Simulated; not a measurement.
The elements of this relaxed trial crystal are hidden behind letters.

```
lattice vectors (Å)
   2.2185    1.2809    4.4990
  -2.2185    1.2809    4.4990
   0.0000   -2.5617    4.4990
fractional positions
X 0.0000 0.0000 0.0000
Z 0.2032 0.2032 0.2032
Z 0.7968 0.7968 0.7968
Z 0.4002 0.4002 0.4002
Z 0.5998 0.5998 0.5998
```

Method: DFT PBE, scalar-relativistic, plane waves, PAW. Settings of the last relaxation (5-atom cell): 420 eV, 12×12×12 k points, Gaussian smearing of 0.10 eV, collinear spin.

```
Space group                                 : R-3m (No. 166)
Conventional cell                           : a = 4.437 Å, c = 13.497 Å
Volume per atom                             : 15.34 Å³
Density                                     : 17.19 g/cm³
Formation energy                            : +0.20 eV/atom
Gap on the 12×12×12 mesh of the 5-atom cell : 0 eV (a metal)
Net moment per atom                         : 0.45 μB
```

Energies are uncorrected and count from the elements' standard states at the same level.

Task: X is a d-block element of period 4 and Z is a d-block element of period 6. Which elements are they?

Result: X = Co, Z = W, so the formula is CoW4. Density times volume gives a mean mass of 17.19 × 15.34/1.6605 = 158.8 u per atom, and this set has 158.9 u. Co is surrounded by 8 W at 2.72–2.74 Å and 6 W at 3.11 Å; W on its first site is surrounded by 7 W at 2.66–2.74 Å, 1 Co at 2.74 Å, 3 Co at 3.11 Å and 3 W at 3.15 Å; around W on its second site lie 5 W at 2.66–2.70 Å, 3 Co at 2.72 Å and 6 W at 3.13–3.15 Å. Other sets within the hints have nearly the same mass, so mass alone doesn't settle it; this one was computed.

These runs have no spin–orbit coupling, which can matter for W. Another magnetic order may lie lower. A structure relaxed within its symmetry needn't be a true minimum.

Wall times with 5 atoms in the input, where recorded: PBE single point, 9.3 s; PBE cell relaxation (2 runs), 32 s to 2.4 min each. They ran on 4 threads of Arm Neoverse V1. Launch command: `dft run input.yaml --threads 4 --pin off --max-ram 8192MiB --backend cpu --events-out ev --progress --plain --runs-dir out`. The times give a sense of scale, and aren't a controlled comparison. The hosts were shared with other jobs. The program was a development build.
